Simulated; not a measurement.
Theory: DFT PBE, scalar-relativistic, plane waves, PAW. All cells share a 420 eV cutoff and Γ-centred k meshes spaced at most about 0.3 Å⁻¹ (about 0.25 or finer for metals, 2π included). No spin polarisation.

These are static total energies at zero pressure.

Two relaxed structures of Os₃Au:

A.

```yaml
crystal:
  lattice:
    - [2.76143, 0.00000, 0.00000]
    - [0.00000, 2.76143, 0.00000]
    - [0.00000, 0.00000, 7.93962]
  atoms:
    - { symbol: Os, position: [0.50000, 0.50000, 0.23345] }
    - { symbol: Os, position: [0.00000, 0.00000, 0.00000] }
    - { symbol: Os, position: [0.50000, 0.50000, 0.76655] }
    - { symbol: Au, position: [0.00000, 0.00000, 0.50000] }
```

B.

```yaml
crystal:
  lattice:
    - [2.76760, 0.00000, 0.00000]
    - [0.00000, 3.89629, 0.00000]
    - [0.00000, 0.00000, 5.61524]
  atoms:
    - { symbol: Os, position: [0.00000, 0.00000, 0.50000] }
    - { symbol: Os, position: [0.50000, 0.50000, 0.72875] }
    - { symbol: Os, position: [0.50000, 0.50000, 0.27125] }
    - { symbol: Au, position: [0.00000, 0.00000, 0.00000] }
```

Question: Which form is favoured at zero pressure, and by what margin per atom?

Answer: A is lower, by 64 meV/atom. A has Os and Au ordered on fcc sites, space group P4/mmm (No. 123), 15.1 Å³/atom and no gap on its mesh; B has Os and Au ordered on fcc sites, space group Pmmm (No. 47), 15.1 Å³/atom and no gap. Counting all near atoms (those within 1.25 times the shortest distance at each site), A and B both have Os 12, Au 12. Even the lower one lies +0.41 eV/atom against the reference forms of the elements (uncorrected), so neither is stable at this level. Both come from invented guesses.

These runs have no spin–orbit coupling, which can matter for Au and Os. Cells relaxed within their symmetry can be saddle points.
